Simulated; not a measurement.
# Settings compared: Cs2ThCl6

Input:

```yaml
crystal:
  lattice:
    - [7.82612403, -0.01351378, 0.05718964]
    - [-3.92476537, 6.75568279, -0.0219006]
    - [0.04535243, 0.00612968, 6.23300932]
  atoms:
    - { symbol: Th, position: [0.001893, 0.009876, 0.012198] }
    - { symbol: Cl, position: [0.191801, 0.821342, 0.234867] }
    - { symbol: Cl, position: [0.197098, 0.37127, 0.266872] }
    - { symbol: Cl, position: [0.63926, 0.832849, 0.253492] }
    - { symbol: Cl, position: [0.831409, 0.176645, 0.748099] }
    - { symbol: Cl, position: [0.371765, 0.176448, 0.732747] }
    - { symbol: Cl, position: [0.852171, 0.637109, 0.738456] }
    - { symbol: Cs, position: [0.343141, 0.661617, 0.737853] }
    - { symbol: Cs, position: [0.65749, 0.346729, 0.272323] }
kpoints:
  mp_grid: { grid: [3, 3, 3], shift: [0.0, 0.5, 0.0] }
magnetization:
  spin_polarized: false
scf:
  occupations: { method: fermi_dirac, width: 0.0166 }
hamiltonian:
  pseudopotentials: { kind: paw }
  xc: r2scan
basis:
  ecutwfc: 500
output:
  forces: true
  stress: true
  eigenvalues: true
  write_density: true
  write_potential: true
  elf: true
  volumetric_format: npy
```

The command:

```bash
dft run input.yaml --threads 1 --pin off --max-ram 2560MiB --backend cpu --events-out ev --progress --plain --runs-dir out
```

Origin of the cell: a known structure type with other elements, at an estimated volume, so it need not be a known compound.

Output of this run (shortened):

```
Pseudopotentials: kind: paw
Pseudopotential: Th, paw, valence charge 12, recommended cutoff 500 eV (meta_gga), Th.paw
Pseudopotential: Cl, paw, valence charge 7, recommended cutoff 500 eV (meta_gga), Cl.paw
Pseudopotential: Cs, paw, valence charge 9, recommended cutoff 500 eV (meta_gga), Cs.paw
Functional definition: r2SCAN
  exchange = r2scan_x(k0 = k0, k1 = k1, a1 = a1)
  correlation = r2scan_c
Crystal: 9 atoms, lattice volume = 329.196 Å³
Basis set: ecut = 500 eV, 8355 PW (Γ), exchange–correlation on 240×240×192 points (64 copies of the dense FFT grid, shifted against one another)
Bands: 45, of which v1, the nominal top of the filled ones, is band 36 counted from 1 (35 counted from 0)
Symmetry: 1 space group operations
[… 11 lines left out …]
Initial density: superposition of atomic densities (neutral atoms: chi_scale 0, normalization atom), corrected by the library's trained network
Functional: x = r2scan, c = r2scan; τ floored in thin density (d = 2e-4 eV/Å³)
SCF iter   1: F=—  HF=-31138.353636 eV  Δρ=5.71e-3  dr2=2.86e-1  dr2_τ=2.67e-2
SCF iter   2: F=—  HF=-31138.326872 eV  Δρ=2.37e-3  dr2=2.03e-2  dr2_τ=4.18e-3  defer=28
SCF iter   3: F=—  HF=-31138.323345 eV  Δρ=8.26e-4  dr2=2.03e-3  dr2_τ=1.83e-4  defer=28
SCF iter   4: F=—  HF=-31138.323334 eV  Δρ=1.85e-4  dr2=1.11e-4  dr2_τ=9.17e-6  defer=28
SCF iter   5: F=—  HF=-31138.323378 eV  Δρ=3.04e-5  dr2=5.23e-6  dr2_τ=2.57e-7  defer=28
SCF iter   6: F=—  HF=-31138.323238 eV  Δρ=9.05e-6  dr2=4.80e-7  dr2_τ=4.47e-8  defer=28
SCF iter   7: F=-31138.323238 eV  HF=-31138.323238 eV  Δρ=2.30e-6  dr2=3.10e-8  dr2_τ=1.53e-9
SCF 1 converged in 7 iterations: F = -31138.323238 eV  dr2 = 3.10e-8
SCF converged after 7 iterations
Free energy (F): -31138.323238 eV
Harris-Foulkes:  -31138.323238 eV  (|F-HF|=1.58e-8)
Internal energy: -31138.323238 eV  (E = F + TS)
E sigma→0 (E₀):  -31138.323238 eV
Fermi energy:    3.220257 eV
--- Per-component energies (eV) ---
  E_band       = -418.779502
  E_kinetic    = 1459.620694
  E_local      = -2685.579643  (includes V_loc(G=0)·N_el)
  E_nonlocal   = 382.709808
  E_hartree    = 842.517927
  E_xc         = -1318.695962
  E_vxc        = -1274.094524  (∫ρ·V_xc dr)
  E_paw        = -26259.624782  (= ΣΔE_a)
  E_vpaw       = -52.986765  (= ΣTr[D̂ρ^β])
  E_aug_tail   = 0.000219  (compensation charges beyond the density's cutoff)
  E_vtau       = 66.511442  (kinetic-family band-sum trace: ∫τ·v_τ [+ j·A + Jᵃ·Aᵃ] dr)
  E_ewald      = -3558.700616
  E_core_change = -0.570883  (= ΣΔE_core)
  E_smearing   = -0.000000  (= −TS)
  Σ components = -31138.323238   (vs F -31138.323238, Δ=0.00e0)
--- Forces (eV/Å), atoms counted from 1 ---
  atom   1  Th     0.647607    -0.248079    -0.385824
  atom   2  Cl    -1.458235     0.814621    -0.786398
[… 2 lines left out …]
  atom   5  Cl     1.239272    -0.693317     1.012465
  atom   6  Cl    -1.396879    -0.585141     1.152127
  atom   7  Cl    -0.336817     1.529064     1.078432
  atom   8  Cs    -0.109033     0.090947     0.034520
  atom   9  Cs     0.109269    -0.025402    -0.102900
  max |Σ_I F_I| component: 3.54e-5 eV/Å
--- Stress (GPa, compression-positive) ---
       -5.029100       0.404089       0.278830
        0.404089      -4.504480      -0.409153
        0.278830      -0.409153      -4.473315
  P = ⅓ Tr σ = -4.6690 GPa (-46.690 kbar)
```

The same input was run again with these changes:

1. `scf.mixing.preconditioner` default → resta
2. `scf.occupations.width` 0.0166 → default; `scf.occupations.method` fermi_dirac → tetrahedron_uncorrected; `scf.convergence.dr2_threshold` default → 1.0e-08; `hamiltonian.hubbard` default → { sites: [{ species: Th, l: f, u_eff: 5.0 }], double_counting: fll }
3. `hamiltonian.hubbard` default → { sites: [{ species: Th, l: f, u_eff: 4.0 }], double_counting: fll }; `scf.initial_density.chi_scale` default → 0.0
4. `hamiltonian.xc` misspelt as x; `scf.max_iter` default → 60

```csv
run,end,SCF iterations,P (GPa),max force component (eV/Å),moment (μB),ΔE(σ→0) (meV/atom)
base,converged,7,-4.67,1.572,–,0
1,converged,7,-4.67,1.572,–,0.00
2,converged,10,-4.24,1.464,–,–
3,converged,9,-4.33,1.489,–,–
4,input refused,0,–,–,–,–
```

Energies are compared only where functional, datasets, charge and starting cell are the same.

Caveats of the base run: no spin-orbit coupling, though heavy elements are present.

Time of the base run: 62 s of wall time on 1 CPU thread(s) of a shared host, from the program's own first density.
